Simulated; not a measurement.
The calculation used an electronic-structure code, DFT PBE, scalar-relativistic, plane waves, PAW. All cells share a 420 eV cutoff and Γ-centred k meshes spaced at most about 0.3 Å⁻¹ (about 0.25 or finer for metals, 2π included). No spin polarisation.

Each guess is relaxed in cell and atoms at zero pressure, on a coarse mesh first where it starts far from rest and then on a converged one. The steps can't lower the symmetry of the start, but it can rise. Energies are static (0 K, no zero-point motion).

Two unrelaxed guesses for ScGe4:

A.

```xyz
5
Lattice="4.4845 0.0000 0.0000 0.0000 4.4845 0.0000 0.0000 0.0000 4.6381" Properties=species:S:1:pos:R:3 pbc="T T T"
Sc    2.2423    2.2423    0.0000
Ge    0.0000    2.2423    0.0000
Ge    2.2423    0.0000    0.0000
Ge    0.0000    0.0000    2.3191
Ge    2.2423    2.2423    2.3191
```

B.

```xyz
10
Lattice="5.1618 0.0000 0.0000 0.0000 5.1618 0.0000 0.0000 0.0000 6.3638" Properties=species:S:1:pos:R:3 pbc="T T T"
Sc    0.0000    0.0000    1.5909
Sc    0.0000    0.0000    4.7728
Ge    2.3810    3.9221    5.7499
Ge    2.7808    3.9221    2.5680
Ge    3.9221    2.7808    0.6139
Ge    1.2397    2.3810    0.6139
Ge    3.9221    2.3810    3.7957
Ge    2.3810    1.2397    2.5680
Ge    1.2397    2.7808    3.7957
Ge    2.7808    1.2397    5.7499
```

Question: Do they relax into the same structure? If not, which is lower?

Answer: No. B ends lower, by 0.77 eV/atom. A: P4/mmm at 18.7 Å³/atom → Pm-3m at 26.5 Å³/atom; B: P-4c2 at 17.0 Å³/atom → P4/mmm at 21.0 Å³/atom. Counting Ge atoms around Sc (those within 1.25 times the shortest such distance or 1.15 times the sum of covalent radii), the end of A has Sc 6 and the end of B has Sc 8. The end of B holds Ge–Ge units of three or more atoms (shortest 2.56 Å); in the end of A the shortest Ge–Ge distance is 3.60 Å. End of A. Conventional cell: a = 5.098 Å. Around Sc lie 6 Ge at 2.55 Å; Ge on a site of symmetry 4/mmm is surrounded by 2 Sc at 2.55 Å and 12 Ge at 3.60 Å; around Ge on a site of symmetry m-3m lie 12 Ge at 3.60 Å (long contacts). End of B. Conventional cell: a = 6.010 Å, c = 2.911 Å. Around Sc lie 8 Ge at 2.84 Å and 2 Sc at 2.91 Å; Ge is surrounded by 2 Ge at 2.56 Å, 2 Sc at 2.84 Å and 2 Ge at 2.91 Å.

Ends held by symmetry can be saddle points.
